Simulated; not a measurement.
MgF2 built on the fluorite prototype was put through the program (plane waves). The cell was relaxed with r2SCAN and then strained (epitaxial +2.62 % in the xy plane, free normal strain -0.44 %), with the atoms relaxed again with r2SCAN; k points keep the names of the unstrained zone.

Structure:
```
Mg F
1.0
     0.00000    2.52582    2.45062
     2.52582    0.00000    2.45062
     2.52582    2.52582    0.00000
Mg F
1 2
Direct
  0.00000 0.00000 0.00000
  0.25000 0.25000 0.25000
  0.75000 0.75000 0.75000
```

What the program printed (shortened):
```
scf.n_extra_bands = 4 over 12 filled bands (N_el = 24.0): the run solves 16 bands
Functional definition: PBE
Crystal: 3 atoms, lattice volume = 31.269 Å³
Basis set: ecut = 420 eV, 601 PW (Γ)
Symmetry: 16 space group operations
Space group: I4/mmm (ITA 139)
k-points: 102 of 1000
preconditioner: auto → none  [insulator: Δε(μ)=5.999 eV  σ=0.020 eV  ℏωp=26.6 eV]
SCF 1 converged in 6 iterations: F = -3545.062287 eV  dr2 = 4.52e-10
NSCF: frozen V_eff on 7 k-points
Free energy (F): -3545.062287 eV
Fermi energy:    6.858333 eV
--- Forces (eV/Å), atoms counted from 1 ---
  atom   1  Mg      0.00000      0.00000      0.00000
  atom   2  F       0.00000      0.00000      0.00000
  atom   3  F       0.00000      0.00000      0.00000
--- Stress (GPa, compression-positive) ---
       -2.501938       0.000000       0.000000
        0.000000      -2.501938       0.000000
        0.000000       0.000000       4.803244
  P = ⅓ Tr σ = -0.0669 GPa (-0.669 kbar)
--- Band table (eV; the first three rows and the last of 102) ---
  k-point 0: bands = […, 1.0467, 1.1820, 1.1820, 2.9504, 2.9504, 3.2868, 9.8519, 18.4324, 18.4707, 18.4707]
  k-point 1: bands = […, 1.0723, 1.1906, 1.2078, 2.7954, 2.8843, 3.1767, 10.2030, 18.1016, 18.6105, 18.6313]
  k-point 2: bands = […, 1.1153, 1.2482, 1.2867, 2.3881, 2.7018, 2.9341, 11.1161, 17.3751, 19.0788, 19.0859]
  k-point 101: bands = […, -0.6967, 0.4154, 0.4154, 3.3057, 3.3057, 3.8481, 14.7922, 15.7787, 16.7114, 20.8890]
```

bands.tsv, columns around the gap (it counts bands from 0):
```tsv
# k_distance	band_7	band_8	band_9	band_10	band_11	band_12	band_13	band_14	band_15
# fermi_ev = 6.858333
# [0, 0, 0] at k_distance = 0.000000
# [0.5, 0, 0.5] at k_distance = 1.243789
# [0.625, 0.25, 0.625] at k_distance = 1.690333
# [0.375, 0.375, 0.75] at k_distance = 2.455940
# [0.5, 0.5, 0.5] at k_distance = 3.233263
# [0.5, 0.25, 0.75] at k_distance = 4.126351
# [0.5, 0.5, 0] at k_distance = 6.017694
# levels_relative_to = fermi_ev
0.000	-5.676	-5.676	-3.908	-3.908	-3.572	2.994	11.574	11.612	11.612
1.244	-6.454	-6.310	-3.621	-3.308	-3.233	8.266	9.001	9.474	13.997
1.690	-6.311	-6.045	-4.056	-3.769	-3.337	8.564	9.372	10.115	12.708
2.456	-6.374	-6.124	-4.031	-3.898	-3.098	8.301	9.701	9.993	12.792
3.233	-5.489	-5.010	-4.981	-4.935	-4.895	7.878	8.046	13.991	14.251
4.126	-6.982	-5.147	-5.040	-3.400	-3.156	8.875	9.367	10.873	11.031
6.018	-6.443	-6.443	-3.553	-3.553	-3.010	7.934	8.920	9.853	14.031
```
In order the rows are Γ, X, U, K, L, W, X.

**Question.** Write the input file that gave this output.

**Answer.**
```yaml
crystal:
  # lattice and atoms as above
kpoints:
  mp_grid: { grid: [10, 10, 10] }
  band_path:
    path:
      - [0.0, 0.0, 0.0]
      - [0.5, 0.0, 0.5]
      - [0.625, 0.25, 0.625]
      - [0.375, 0.375, 0.75]
      - [0.5, 0.5, 0.5]
      - [0.5, 0.25, 0.75]
      - [0.5, 0.5, 0.0]
    npoints: 1
hamiltonian:
  xc: pbe
scf:
  occupations: { method: fermi_dirac, width: 0.02 }
  n_extra_bands: 4
output:
  forces: true
  stress: true
  eigenvalues: true
```
A single point prints forces and stress when the output block asks for them. This is the file that was run; thresholds and some counts can't be read off the log exactly.

Command: `dft run input.yaml --threads 4 --pin off --max-ram 3686MiB --backend cpu --events-out ev --progress --plain --runs-dir out`. Wall time 0.71 s on 4 threads of Intel(R) Xeon(R) 6975P-C (Granite Rapids) (shared host); peak host memory 0.34 GiB.

Simulation only: spin-unpolarised, and no claim that this is the phase found in nature.
